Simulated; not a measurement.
**Energy ranking of TaTiF4 structures**

All numbers below come from DFT PBE, scalar-relativistic, plane waves, PAW. All cells share a 420 eV cutoff and Γ-centred k meshes spaced at most about 0.3 Å⁻¹ (about 0.25 or finer for metals, 2π included). Spin is collinear in cells that carry moments; the others ran without spin or lost their moments.

Energies over the elements count from the elements' standard structures at the same level (F₂ as a molecule), with no fitted energy shifts.

All energies are static (0 K, no zero-point motion). Larger cells and other orderings weren't all tried, so the list isn't exhaustive. These runs have no spin–orbit coupling, which can matter for Ta. In such compounds of Ti a zero gap at this level may well be an artefact, since no Hubbard U is applied. In P4/mmm at 18.9 Å³/atom an odd number of electrons in the primitive cell allows no gap without spin; a larger cell or a magnetic state could open one. Another magnetic order may lie lower.

Invented guesses were relaxed alike, and ends that match in structure, energy and magnetic state were merged. ΔE counts from the first row. Coordination counts F atoms around Ta and Ti (those within 1.25 times the shortest such distance or 1.15 times the sum of covalent radii; the shortest distance is added where it is long for a bond). The ends were matched against large subsets of the Crystallography Open Database and the Materials Project, so a missing match doesn't prove that a structure is unreported.

| # | reached from | type and space group | atoms | Å³/atom | coordination | ΔE (meV/atom) | gap on mesh (eV) | moments | in databases |
| --- | --- | --- | --- | --- | --- | --- | --- | --- | --- |
| 1 | random cell | P4/mmm (No. 123) | 6 | 14.1 | Ta 4, Ti 4 | 0 | 0.00 | parallel, 1.2 μB | no match |
| 2 | DyCdNi4 type (F-43m) | F-43m (No. 216) | 6 | 11.0 | Ta 12, Ti 12 from 2.7 Å | 290 | 0.00 | parallel, 0.4 μB | no match |
| 3 | random cell | P4/mmm (No. 123) | 6 | 18.9 | Ta 16 from 3.5 Å, Ti 8 from 2.6 Å | 1334 | 0.00 | none | no match |

The lowest: Space group P4/mmm (No. 123), tetragonal, a = 3.026 Å, c = 9.211 Å. Ti is surrounded by 4 F at 2.14 Å; around Ta lie 4 F at 2.14 Å and 4 Ta at 3.03 Å; around F on a site of symmetry 4/mmm lie 4 Ta at 2.14 Å and 2 F at 2.28 Å; F on a site of symmetry 4mm has 2 F at 2.28–2.33 Å (long contacts); F on a second site of symmetry 4/mmm is surrounded by 4 Ti at 2.14 Å and 2 F at 2.33 Å. Its energy over the elements is −1.02 eV/atom. A negative formation energy is needed for stability but isn't enough: competing phases decide. An observed structure of this formula, if there is one, may be missing.

```
Ti Ta F
1.0
     3.02607    0.00000    0.00000
     0.00000    3.02607    0.00000
     0.00000    0.00000    9.21091
Ti Ta F
1 1 4
Direct
  0.00000 0.00000 0.50000
  0.00000 0.00000 0.00000
  0.50000 0.50000 0.00000
  0.50000 0.50000 0.24699
  0.50000 0.50000 0.75301
  0.50000 0.50000 0.50000
```

The second: Space group F-43m (No. 216), cubic, a = 6.420 Å. Ti has 12 F at 2.66 Å and 4 Ta at 2.78 Å; Ta is surrounded by 12 F at 2.66 Å and 4 Ti at 2.78 Å; F has 6 F at 2.27 Å, 3 Ta at 2.66 Å and 3 Ti at 2.66 Å. Counting F atoms around Ta and Ti, the first has Ta 4, Ti 4 and the second has Ta 12, Ti 12 from 2.7 Å. Cells relaxed within their symmetry can be saddle points.

```cif
data_structure
_symmetry_space_group_name_H-M 'F-43m'
_symmetry_Int_Tables_number 216
_cell_length_a 6.4204
_cell_length_b 6.4204
_cell_length_c 6.4204
_cell_angle_alpha 90.000
_cell_angle_beta 90.000
_cell_angle_gamma 90.000
_cell_volume 264.65
loop_
_atom_site_label
_atom_site_type_symbol
_atom_site_symmetry_multiplicity
_atom_site_Wyckoff_symbol
_atom_site_fract_x
_atom_site_fract_y
_atom_site_fract_z
_atom_site_occupancy
Ti1 Ti 4 b 0.50000 0.00000 0.00000 1
Ta1 Ta 4 c 0.25000 0.25000 0.25000 1
F1 F 16 e 0.12486 0.37514 0.62486 1
```

Some types were kept out of the candidates beforehand, so the set may lack a known form.
